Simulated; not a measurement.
**LuSb (zincblende structure)**

Computed with an electronic-structure code (plane waves, PAW, 420 eV cutoff): PBE, scalar-relativistic, no spin polarisation, 10×10×10 k-mesh, Gaussian smearing of 0.05 eV; PAW files: the program's generated set soft_2.

```xyz
2
Lattice="0.0000 3.4215 3.4215 3.4215 0.0000 3.4215 3.4215 3.4215 0.0000" Properties=species:S:1:pos:R:3 pbc="T T T"
Lu    0.0000    0.0000    0.0000
Sb    1.7107    1.7107    1.7107
```

This is a trial structure: such lanthanide and actinide compounds mostly take the rock-salt structure.

The geometry was relaxed with PBE and stays fixed; the gap of the first row includes a band path, the others are on their meshes. A negative pressure means that the level wants a smaller cell.

| level | k-mesh | gap (eV) | P (GPa) | f electrons (Löwdin) | rough cost (core-min) |
| --- | --- | --- | --- | --- | --- |
| PBE | 10×10×10 | 1.57 | 0.0 | 14.00 | – |
| LDA | 10×10×10 | 1.48 | -3.0 | 14.00 | 0.19 |
| PBE with spin–orbit coupling | 10×10×10 | 1.53 | -0.1 | 14.00 | 1.3 |
| HSE06 | 4×4×4 | 2.24 | -0.1 | 14.00 | 0.6 |

(1) And under r²SCAN (10×10×10, 500 eV): gap, pressure?

(2) And under PBEsol (10×10×10): gap, pressure?

Answers:

(1) Gap 1.87 eV, pressure -0.7 GPa; cost about 27 core-seconds.

(2) Gap 1.51 eV, pressure -1.7 GPa; cost roughly 12 core-seconds.

**Reading the ladder.**

To first order a pressure P at this geometry moves the equilibrium volume by ΔV/V ≈ P/B0, with B0 = 39 GPa from PBE's equation of state: PBE with spin–orbit coupling −0.12/39.0 = −0.3 %, about 39.9 Å³/atom; r²SCAN −0.72/39.0 = −1.9 %, about 39.3 Å³/atom; PBEsol −1.69/39.0 = −4.3 %, about 38.3 Å³/atom; LDA −3.02/39.0 = −7.8 %, about 36.9 Å³/atom (from 40.05). These are estimates, not relaxations, and those over 6 % overshoot where the cell shrinks, since it stiffens.

The pressures rise from LDA over PBEsol to PBE. The gradient terms favour an uneven density and so weaken the binding; PBEsol's are smaller than PBE's, and LDA has none.

HSE06 widens the gap from 1.57 to 2.24 eV (meshes differ): its quarter of short-range exact exchange removes part of the self-interaction that holds occupied states too high in PBE.

Semilocal functionals underestimate band gaps, commonly by a third or more.

The hybrid's mesh is coarser. The hybrid's pressure is less tightly converged. Pressures are a third of the stress tensor's trace; costs are rough, on shared cores (Arm Neoverse V2).
